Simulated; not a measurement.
## Trial structures of BeZn2Te3: starts and ends

Computed with DFT PBE, scalar-relativistic, plane waves, PAW. All cells share a 420 eV cutoff and Γ-centred k meshes spaced at most about 0.3 Å⁻¹ (about 0.25 or finer for metals, 2π included). No spin polarisation in the final relaxations.

Each guess was relaxed in cell and atoms at zero pressure, within the symmetry of its start. All energies are static (0 K, no zero-point motion). Coordination counts Te atoms around Be and Zn (those within 1.25 times the shortest such distance or 1.15 times the sum of covalent radii). For orderings, «n of Z unlike» gives the unlike atoms among the Z nearest shared sites at the start, averaged over those sites.

| guess | made from | start group | V start (Å³/atom) | end group | V end (Å³/atom) | coordination at the end | gap on mesh (eV) | E over the lowest end (meV/atom) |
| --- | --- | --- | --- | --- | --- | --- | --- | --- |
| 1 | Be/Zn on rock salt sites, 5.3 of 12 unlike | I4/mmm | 23.4 | I4/mmm | 22.5 | Be 6, Zn 6 | 0 | 360 |
| 2 | Be/Zn on rock salt sites, 4.0 of 12 unlike | P-3m1 | 23.4 | ? | ? | ? | ? | ? |
| 3 | Be/Zn on wurtzite sites, 4.0 of 12 unlike | P6_3mc | 23.4 | P6_3mc | 27.2 | Be 4, Zn 4 | 1.57 | 6 |
| 4 | Be/Zn on zinc blende sites, 4.0 of 12 unlike | P3m1 | 23.4 | P3m1 | 27.2 | Be 4, Zn 4 | 1.61 | 0 |

Guess 2 as it starts:

Space group P-3m1 (No. 164). a = 4.044 Å, b = 4.044 Å, c = 9.905 Å, α = 90.00°, β = 90.00°, γ = 120.00°
```tsv
atom	site	symmetry	x	y	z
Be	1b	-3m.	0.0000	0.0000	0.5000
Zn	2d	3m.	0.6667	0.3333	0.8333
Te	2d	3m.	0.3333	0.6667	0.6667
Te	1a	-3m.	0.0000	0.0000	0.0000
```

Question: Fill in the missing row: what does this guess relax into, and where does it rank?

Answer: It ends in Be and Zn ordered on rock salt sites, space group P-3m1 (No. 164), with a = 3.969 Å, c = 9.860 Å, 22.4 Å³/atom and no gap. It lies 0.35 eV/atom over the lowest end, above guess 3 and below guess 1. Counting Te atoms around Be and Zn, this end has Be 6, Zn 6 and the lowest (guess 4) has Be 4, Zn 4.

```xyz
6
Lattice="3.9690 0.0000 0.0000 -1.9845 3.4372 0.0000 0.0000 0.0000 9.8597" Properties=species:S:1:pos:R:3 pbc="T T T"
Be    0.0000    0.0000    4.9298
Zn    1.9845    1.1457    8.1778
Zn    0.0000    2.2915    1.6819
Te    0.0000    2.2915    6.3959
Te    1.9845    1.1457    3.4638
Te    0.0000    0.0000    0.0000
```

The zero of energy is the elements' standard structures at the same level; no fitted shifts are applied.

Question: Is the lowest end bound against the elements?

Answer: Yes: its formation energy is −0.401 eV/atom. Whether it is stable depends on the other phases of the system, which aren't compared here.

The k mesh leaves some 4 meV/atom of noise in the energy of each metallic cell. Spin–orbit coupling, which can matter for Te, is left out. Kohn–Sham gaps at this level usually fall short of measured ones. The missing spin–orbit coupling can work the other way here. The reference form of Te is held partly by dispersion forces, which this level lacks. With atoms moved at random, P3m1 and P6_3mc came back. Other cells relaxed within their symmetry can be saddle points. A lower structure may well exist outside this small set. Some candidate types were left out of the draw beforehand, so a known form may be missing.

Cost: 4 of the runs behind this (PBE cell relaxation; inputs of 6 to 12 atoms) needed 34 s to 3.5 min of wall time each, on one thread of Intel Xeon 6975P-C (Granite Rapids). Launch command: `dft run input.yaml --threads 1 --pin off --max-ram 2560MiB --backend cpu --events-out ev --progress --plain --runs-dir out`. The hosts were shared, so the times are rough. The program was a development build.
